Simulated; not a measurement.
## PdPtSe$_{4}$: computed properties

Level of theory: DFT PBE, scalar-relativistic, plane waves, PAW.

Settings: cutoff 420 eV, Γ-centred mesh 12×12×4 on the computed 6-atom cell, Gaussian smearing of 0.10 eV; no spin polarisation.

The structure is relaxed at this level of theory with its symmetry kept, and needn't be the ground state of this composition.

```xyz
6
Lattice="3.7932 0.0000 0.0000 -1.8966 3.2850 0.0000 0.0000 0.0000 10.3054" Properties=species:S:1:pos:R:3 pbc="T T T"
Pd    0.0000    0.0000    5.1527
Pt    0.0000    0.0000    0.0000
Se    0.0000    2.1900    1.2900
Se    0.0000    2.1900    6.4378
Se    1.8966    1.0950    3.8677
Se    1.8966    1.0950    9.0154
```

| Quantity | Value |
| --- | --- |
| Space group | P-3m1 (No. 164) |
| Volume per atom | 21.40 Å³ |
| Formation energy from the elements' standard states (uncorrected) | -0.328 eV/atom |
| Kohn–Sham band gap | none (metal) |
| Density of states at the Fermi level | 1.9 states/eV per cell |
| Orbital (Löwdin) character within 0.5 eV of the Fermi level | Se 4p 68 %, Pd 4d 15 %, Pt 5d 11 % |
| Bader charge by site (e) | Pd (1 in the cell) 0.23, Pt (1 in the cell) 0.08, Se (2 in the cell) -0.03, Se (2 in the cell) -0.12 |

Spin-orbit coupling is left out, which matters for the bands of heavy elements. The cell holds layers, chains or molecules and no dispersion correction was added, so their binding is poorly described.

The cell was found from a structure generator's guess, not taken from experiment. Löwdin shares on free-atom orbitals overweight diffuse shells.

Wall time of the runs with 6 atoms in the input, where recorded: PBE cell relaxation, 3 min; PBE single point, 3.6 min. They ran on one thread of Intel Xeon Platinum 8259CL (Skylake/Cascade Lake). Launch command: `dft run input.yaml --threads 1 --pin off --max-ram 2560MiB --backend cpu --events-out ev --progress --plain --runs-dir out`. Each time covers all that its run computed. The hosts were shared with other jobs. The program was a development build.
